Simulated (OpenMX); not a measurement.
The system is BPt.

```xyz
2
Lattice="-1.6113 1.6113 2.2516 1.6113 -1.6113 2.2516 1.6113 1.6113 -2.2516" Properties=species:S:1:pos:R:3 pbc="T T T"
B     0.0000    0.0000    2.2516
Pt    0.0000    0.0000    0.0000
```

The cell was built by a generator and needn't be a form met in nature.

Base run:

| Item | Value |
| --- | --- |
| Program | OpenMX 3.8.5 |
| Functional | PBE |
| Potentials or basis | OpenMX 2013 PBE set, B7.0-s2p2d1, Pt7.0-s3p2d2f1, grid cutoff 400 Ry |
| k mesh | 9 × 9 × 9 |
| Occupations | fermi-dirac, width 0.05 eV |
| Spin | no spin polarisation |

Its results: pressure 0.1 GPa.

Question: The run is repeated on the same cell with these changes: potentials or basis from OpenMX 2013 PBE set, B7.0-s2p2d1, Pt7.0-s3p2d2f1, grid cutoff 400 Ry to OpenMX 2013 PBE set, B7.0-s2p2, Pt7.0-s3p2d2, grid cutoff 400 Ry. What comes out?

Answer: Pressure 4.5 GPa.

Caveats: the basis of atomic orbitals isn't converged, which shifts pressures, moduli and gaps.

Run times: of two timed runs behind this (PBE band structure; inputs of 2 atoms), the shorter needed 2.9 min of wall time and the longer 6.6 min, on one thread of Intel Xeon Platinum 8488C (Sapphire Rapids). Launch command: `openmx BPt.dat -nt 1 > BPt.std`. The hosts were shared with other jobs.
